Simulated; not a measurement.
**Settings compared: TaBr4**

input.yaml:

```yaml
crystal:
  lattice:
    - [0.0, 7.042749, 0.0]
    - [6.184105, -3.521374, 0.0]
    - [-0.570728, 3.521374, -6.338079]
  atoms:
    - { symbol: Br, position: [0.1871, 0.2105, 0.8363] }
    - { symbol: Br, position: [0.8129, 0.7895, 0.1637] }
    - { symbol: Br, position: [0.2871, 0.7597, 0.1855] }
    - { symbol: Br, position: [0.7129, 0.2403, 0.8145] }
    - { symbol: Br, position: [0.2792, 0.7443, 0.6983] }
    - { symbol: Br, position: [0.2332, 0.2557, 0.3017] }
    - { symbol: Br, position: [0.7208, 0.2557, 0.3017] }
    - { symbol: Br, position: [0.7668, 0.7443, 0.6983] }
    - { symbol: Ta, position: [0.27974, 0.0, 0.0] }
    - { symbol: Ta, position: [0.72026, 0.0, 0.0] }
  symmetry: { tolerance: 0.0003 }
kpoints:
  mp_grid: { grid: [3, 3, 3], shift: [0, 0, 0] }
magnetization:
  spin_polarized: false
scf:
  occupations: { method: fermi_dirac }
hamiltonian:
  pseudopotentials: { kind: paw }
  xc: pbe
basis:
  ecutwfc: 420
output:
  forces: true
  stress: true
  eigenvalues: true
```

Launch command:

```bash
dft run input.yaml --threads 1 --pin off --max-ram 2560MiB --backend cpu --events-out ev --progress --plain --runs-dir out
```

Origin of the cell: a known structure type with other elements, at an estimated volume, so it need not be a known compound.

The smearing width isn't typed, so it takes its default of 0.1 eV.

Output of this run (shortened):

```
SCF iter   1: F=—  HF=-42138.308194 eV  Δρ=3.11e-3  dr2=2.36e-2
SCF iter   2: F=—  HF=-42138.312328 eV  Δρ=1.74e-3  dr2=7.46e-3
SCF iter   3: F=—  HF=-42138.312316 eV  Δρ=7.28e-4  dr2=1.39e-3
SCF iter   4: F=—  HF=-42138.312472 eV  Δρ=1.38e-4  dr2=6.42e-5
SCF iter   5: F=—  HF=-42138.312382 eV  Δρ=3.82e-5  dr2=5.25e-6
SCF iter   6: F=—  HF=-42138.312388 eV  Δρ=8.76e-6  dr2=4.76e-7
SCF iter   7: F=-42138.312388 eV  HF=-42138.312388 eV  Δρ=1.83e-6  dr2=1.78e-8
SCF 1 converged in 7 iterations: F = -42138.312388 eV  dr2 = 1.78e-8
SCF converged after 7 iterations
Free energy (F): -42138.312388 eV
Harris-Foulkes:  -42138.312388 eV  (|F-HF|=1.87e-8)
Internal energy: -42138.303778 eV  (E = F + TS)
E sigma→0 (E₀):  -42138.308083 eV
Entropy (-TS):   -0.008610 eV (-0.861 meV/atom)
Fermi energy:    6.178760 eV
--- Per-component energies (eV) ---
  E_band       = -631.620944
  E_kinetic    = 1807.659735
  E_local      = -4901.387335  (includes V_loc(G=0)·N_el)
  E_nonlocal   = 594.372547
  E_hartree    = 1712.801625
  E_xc         = -2554.058676
  E_vxc        = -1238.147303  (∫ρ·V_xc dr)
  E_paw        = -34767.502659  (= ΣΔE_a)
  E_vpaw       = -319.719016  (= ΣTr[D̂ρ^β])
  E_aug_tail   = 0.000297  (compensation charges beyond the density's cutoff)
  E_ewald      = -4030.189313
  E_smearing   = -0.008610  (= −TS)
  Σ components = -42138.312388   (vs F -42138.312388, Δ=0.00e0)
--- Forces (eV/Å), atoms counted from 1 ---
  atom   1  Br     0.534332     0.000000     0.364631
  atom   2  Br    -0.534332    -0.000000    -0.364631
  atom   3  Br    -0.938846    -0.000000    -0.662755
[… 2 lines left out …]
  atom   6  Br     0.896829    -0.131958    -1.212871
  atom   7  Br     0.896829     0.131958    -1.212871
  atom   8  Br    -0.896829     0.131958     1.212871
  atom   9  Ta    -0.000000     0.471127    -0.000000
  atom  10  Ta     0.000000    -0.471127     0.000000
  max |Σ_I F_I| component: 2.22e-16 eV/Å
--- Stress (GPa, compression-positive) ---
        7.446853       0.000000      -2.083075
        0.000000       5.294962       0.000000
       -2.083075       0.000000       8.827696
  P = ⅓ Tr σ = 7.1898 GPa (71.898 kbar)
```

The same input was run again with these changes:

1. `scf.n_extra_bands` default → 8; `basis.xc_grid` default → 1; `basis.ecutwfc` 420 → "36.7 Ry"
2. `scf.lower_state_search` default → standard; `hamiltonian.xc` pbe → rpbe
3. `scf.initial_density.chi_scale` default → 0.3; `scf.occupations.method` fermi_dirac → methfessel_paxton; `scf.occupations.width` default → 0.005
4. `scf.initial_density.chi_scale` default → 0.1; `magnetization` { spin_polarized: false } → { spin_polarized: true } (starts: ferro); typed moments: Br1 3, Br2 2, Br3 3, Br4 3, Br5 2, Br6 2, Br7 1, Br8 3, Ta9 3, Ta10 1

| run | end | SCF iterations | P (GPa) | max force component (eV/Å) | moment (μB) | ΔE(σ→0) (meV/atom) |
| --- | --- | --- | --- | --- | --- | --- |
| base | converged | 7 | 7.19 | 1.213 | – | 0 |
| 1 | converged | 7 | 7.19 | 1.212 | – | -0.66 |
| 2 | converged | 7 | 9.31 | 1.289 | – | – |
| 3 | converged | 9 | 7.19 | 1.212 | – | -0.29 |
| 4 | converged | 10 | 7.19 | 1.213 | 0.00 | 0.00 |

Energies are compared only where functional, datasets, charge and starting cell are the same.

Caveats of the base run: no spin-orbit coupling, though heavy elements are present.

Run 2: forces of this functional can be a tenth off on datasets made under PBE.
Run 4: a starting moment was lost; typed moments were cut to what the open shells hold.

The base run took 7.5 s on 1 thread of Intel(R) Xeon(R) Platinum 8259CL CPU @ 2.50GHz (Skylake/Cascade Lake), with other jobs on the host, peak memory 0.57 GiB, from the program's own first density.
